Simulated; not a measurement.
Crystal: Sb, diamond type, 2 atoms in the cell.

Theory: r²SCAN, all-electron LAPW, point nucleus.

k-mesh 9×9×9 Γ-centred; Fermi–Dirac smearing of 0.1 eV; no spin polarisation; no spin–orbit coupling.

**Question.** What equilibrium volume, lattice constant and bulk modulus does this give?

**Answer.** V₀ = 41.891 Å³/atom (a₀ = 6.946 Å), B₀ = 33.7 GPa, B₀′ = 3.86. The points behind the fit:

| V (Å³/atom) | a (Å) | E − E(min) (meV/atom) | P (GPa) |
| --- | --- | --- | --- |
| 39.355 | 6.8030 | 17.84 | 2.37 |
| 40.639 | 6.8761 | 4.13 | 1.08 |
| 41.922 | 6.9478 | 0.00 | -0.03 |
| 43.205 | 7.0179 | 4.12 | -0.98 |
| 44.489 | 7.0867 | 15.36 | -1.80 |

This cubic structure is a model: it isn't the usual form of the substance at ambient conditions, and such phases are metastable or hypothetical.
